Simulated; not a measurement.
Method: DFT PBE, scalar-relativistic, plane waves, PAW. Settings: cutoff 420 eV, Γ-centred meshes spaced at most about 0.3 Å⁻¹, and about 0.25 Å⁻¹ or finer for metals (2π included), Gaussian smearing. Spin is collinear.

All energies are static (0 K, no zero-point motion).

Two relaxed structures of BaO3:

A. (parallel moments up to 0.4 μB)

```xyz
4
Lattice="4.3735 0.0000 0.0000 0.0000 4.3735 0.0000 0.0000 0.0000 4.5174" Properties=species:S:1:pos:R:3 pbc="T T T"
Ba    0.0000    0.0000    0.0000
O     0.0000    0.0000    2.2587
O     2.1868    2.1868    0.6594
O     2.1868    2.1868    3.8580
```

B. (parallel moments up to 1.3 μB)

```xyz
4
Lattice="4.0016 0.0000 0.0000 0.0000 4.0016 0.0000 0.0000 0.0000 4.0016" Properties=species:S:1:pos:R:3 pbc="T T T"
Ba    2.0008    2.0008    2.0008
O     0.0000    2.0008    0.0000
O     2.0008    0.0000    0.0000
O     0.0000    0.0000    2.0008
```

**Question.** Which is lower in energy, and by how much?

**Answer.** A is lower, by 0.56 eV/atom. A has space group P4/mmm (No. 123), 21.6 Å³/atom and no gap on its mesh; B has space group Pm-3m (No. 221), 16.0 Å³/atom and no gap. Counting O atoms around Ba (those within 1.25 times the shortest such distance or 1.15 times the sum of covalent radii; a plus sign parts nearer from farther groups), A has Ba 2+8 and B has Ba 12. A holds O–O pairs (shortest 1.32 Å, as in superoxide); in B the shortest O–O distance is 2.83 Å. The lower one is the more open, so pressure narrows the difference. Both come from invented guesses. The lowest form computed isn't among them: it has space group Cmmm (No. 65), 22.0 Å³/atom and lies 5 meV/atom below the best shown.

The magnetic state reached may not be the lowest. Cells relaxed within their symmetry can be saddle points. Some structure types and database cells were kept out of the candidates from the start, so a known form may be missing.
